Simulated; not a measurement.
# LaHg2 (AlB2 type): response to moved atoms and strain

How does LaHg2 (AlB2 type) push back when it is distorted? Each run changes the relaxed cell in one way.

Method: DFT PBEsol, scalar-relativistic, plane waves, PAW.

1 further run of the same task is left out (it didn't finish).

## 1. The structure to begin with

It takes space group P6/mmm (No. 191, hexagonal). Conventional cell: a = 5.003 Å, b = 5.003 Å, c = 3.475 Å, α = 90.00°, β = 90.00°, γ = 120.00°. Around La (site symmetry 6/mmm) lie 12 Hg at 3.37 Å and 2 La at 3.48 Å. Around Hg (site symmetry -6m2) lie 3 Hg at 2.89 Å.

Coordinates:

```
La Hg
1.0
     5.00309    0.00000    0.00000
    -2.50154    4.33280    0.00000
     0.00000    0.00000    3.47515
La Hg
1 2
Direct
  0.00000 0.00000 0.00000
  0.33333 0.66667 0.50000
  0.66667 0.33333 0.50000
```

This cell comes from an earlier session at PBEsol: 25.111 Å³/atom at 0.00 GPa, on a 8×8×8 mesh.

The changes: atom 1 (La) moved 0.05 Å along y; strain e3 = -0.01, atoms carried along.

## 2. Atom 1 (La) moved 0.05 Å along y

Contents of input.yaml:

```yaml
crystal:
  lattice:
    - [5.0030850354, 0.0, 0.0]
    - [-2.5015425177, 4.3327987379, 0.0]
    - [0.0, 0.0, 3.4751506671]
  atoms:
    - { symbol: La, position: [0.0057699426, 0.0115398852, 0.0] }
    - { symbol: Hg, position: [0.3333333333, 0.6666666667, 0.5] }
    - { symbol: Hg, position: [0.6666666667, 0.3333333333, 0.5] }
basis:
  ecutwfc: 420
  ecutrho_ratio: 4
kpoints:
  mp_grid: { grid: [8, 8, 8] }
hamiltonian:
  xc: pbesol
scf:
  occupations: { method: gaussian, width: 0.05 }
output:
  forces: true
  stress: true
  eigenvalues: true
  write_density: true
  write_potential: true
  elf: true
  volumetric_format: npy
```

On the command line:

```bash
$ dft run input.yaml --threads 4 --pin off --max-ram 4096MiB --backend cpu --events-out ev --progress --plain --runs-dir out
```

Further steps of the session: Strain e3 = -0.01, atoms carried along.

Before running it: what results should come out? Wanted: for each run, change; change of free energy; largest force; largest change of stress.

The runs gave:

| change | change of free energy (meV/atom) | largest force (eV/Å) | largest change of stress (GPa) |
| --- | --- | --- | --- |
| atom 1 (La) moved 0.05 Å along y | 1.62 | 0.193 | 0.07 |
| strain e3 = -0.01, atoms carried along | 0.57 | 0.000 | 0.73 |

Moving atom 1 by 0.05 Å meets a restoring force of 0.193 eV/Å along the move, a force constant of about 3.9 eV/Å². The strain e3 = -0.01 changes that stress component by +0.73 GPa (compression positive), a ratio of 73 GPa; that is a secant over a finite strain with the atoms carried along, not the elastic constant. No change lowers the energy by more than 0.5 meV/atom; other distortions weren't tried. Spin–orbit coupling is left out, though the cell holds Hg; in elements this heavy it can shift levels and gaps by tenths of an eV.

Timing: 3 timed runs behind this (PBEsol single point; inputs of 3 atoms) took 3.2 to 16 s of wall time each, on 4 threads of Arm Neoverse N1. The hosts were shared, and the program was a development build.
